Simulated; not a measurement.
**Relaxing B2Ru**

Level of theory: DFT PBE, scalar-relativistic, plane waves, PAW. Cutoff 420 eV, Γ-centred k mesh, Gaussian smearing, no spin polarisation in the final step.

B2Ru was placed on the anatase structure type (I4_1/amd, No. 141), with Ru in place of Ti, B in place of O, at a guessed volume.

```
CELL_PARAMETERS angstrom
-1.76282 1.76282 4.43104
1.76282 -1.76282 4.43104
1.76282 1.76282 -4.43104
ATOMIC_POSITIONS crystal
B 0.20660 0.20660 0.00000
B 0.95660 0.45660 0.50000
B 0.54340 0.04340 0.50000
B 0.79340 0.79340 0.00000
Ru 0.00000 0.00000 0.00000
Ru 0.75000 0.25000 0.50000
```

Cell and atoms relax at zero pressure; the relaxation can't lower the symmetry of the start. After a coarse first stage the cell is made exact in the group found at 0.06 Å.

Formation energies are uncorrected and refer to the elements' standard structures at the same level.

(1) Which crystal results?

(2) What are its volume, energy, density and gap?

Answers

(1) It keeps I4_1/amd (No. 141), but not the shape of the type it started on. Conventional cell: a = 4.108 Å, c = 8.026 Å. Around B lie 2 Ru at 2.07 Å and 1 Ru at 2.24 Å; Ru has 4 B at 2.07 Å and 2 B at 2.24 Å.

```xyz
6
Lattice="-2.0541 2.0541 4.0129 2.0541 -2.0541 4.0129 2.0541 2.0541 -4.0129" Properties=species:S:1:pos:R:3 pbc="T T T"
B     0.0000    0.0000    2.2385
B     2.0541    0.0000    0.2320
B     2.0541    0.0000    3.7809
B     0.0000    0.0000    5.7874
Ru    0.0000    0.0000    0.0000
Ru    0.0000    2.0541    2.0065
```

(2) The volume per atom is 11.29 Å³ and the density is 6.02 g/cm³. The energy over the elements is 0.76 eV/atom and the gap on the 14×14×14 mesh is 0 eV (a metal).

The final run used a 14×14×14 mesh on its 6-atom cell and 0.10 eV smearing. The k mesh leaves about 4 meV/atom of noise in metals. Symmetry constrained the relaxation, so the result can be a saddle point.

Cost: 3 runs of about 3.4 core-minutes in all, on Arm Neoverse V2 (shared hosts).